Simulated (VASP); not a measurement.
InSb2As3:

```xyz
6
Lattice="4.9236 0.0000 0.0000 -2.4618 4.2639 0.0000 0.0000 0.0000 7.7949" Properties=species:S:1:pos:R:3 pbc="T T T"
In    0.0000    0.0000    4.2386
Sb    0.0000    2.8426    5.6334
Sb    0.0000    2.8426    2.0557
As    2.4618    1.4213    3.7681
As    2.4618    1.4213    0.3963
As    0.0000    0.0000    7.2926
```

The cell was built by a generator and needn't be a form met in nature.

| Item | Value |
| --- | --- |
| Program | VASP 6.6.1 |
| Task | relaxation of cell and atoms |
| Functional | PBE |
| Potentials or basis | VASP PAW PBE potentials, release 64 (In_d, Sb, As) |
| Cutoff | 520 eV |
| k mesh | 3 × 3 × 2 |
| Occupations | gaussian, width 0.15 eV |
| Spin | no spin polarisation |

At the start: pressure -4.1 GPa; volume 27.27 Å³/atom.

Question: How do energy, volume and symmetry change on relaxing?

Answer: Over 23 steps the energy falls by 317.1 meV/atom and the volume is 27.18 Å³/atom (-0.4 %); space group P3m1 (No. 156, to 0.05 Å).

Step by step:
```tsv
step	energy change (eV)	largest force (eV/Å)	pressure (GPa)	volume (Å³)
1	0.0000	0.9778	-4.14	163.64
2	-0.3723	1.3064	1.15	147.46
3	-0.3756	1.3446	1.97	145.89
4	-0.6172	1.1061	1.82	145.64
5	-1.1546	1.0946	3.49	144.32
6	0.8532	4.0131	18.11	139.37
7	-1.1543	0.9490	4.79	143.95
8	-1.3383	0.8429	2.82	149.27
9	-1.4595	0.8300	0.36	158.35
10	-1.4624	0.8458	-0.01	160.31
11	-1.5179	0.7127	0.01	160.10
12	-1.6717	0.4913	0.05	159.40
13	-1.8428	0.4920	0.68	157.64
14	-1.8778	0.3771	-0.50	161.13
15	-1.8800	0.3523	-0.48	161.78
16	-1.8808	0.3340	-0.91	163.08
17	-1.8933	0.1758	0.18	161.56
18	-1.8945	0.1731	0.03	161.92
19	-1.8976	0.1243	-0.01	162.06
20	-1.8997	0.0990	-0.01	162.25
21	-1.8999	0.1075	0.05	162.30
22	-1.9015	0.0851	0.03	162.69
23	-1.9025	0.0780	-0.02	163.07
```

Final structure:
```
In Sb As
1.0
     4.27721    0.00000    0.00000
    -2.13860    3.70417    0.00000
     0.00000    0.00000   10.29241
In Sb As
1 2 3
Direct
  0.00000 0.00000 0.54864
  0.33333 0.66667 0.78292
  0.33333 0.66667 0.21565
  0.66667 0.33333 0.45922
  0.66667 0.33333 0.08858
  0.00000 0.00000 0.90499
```

Caveat: the k mesh is coarse (spacing up to 0.49 Å⁻¹), so the values aren't converged.

Cost: the PBE cell relaxation behind this (6 atoms in its input) took 77 s on 2 MPI ranks of Intel Xeon 6975P-C (Granite Rapids). Command: `mpirun -np 2 vasp_std > vasp.out`. The host was shared with other jobs, which can slow a run.
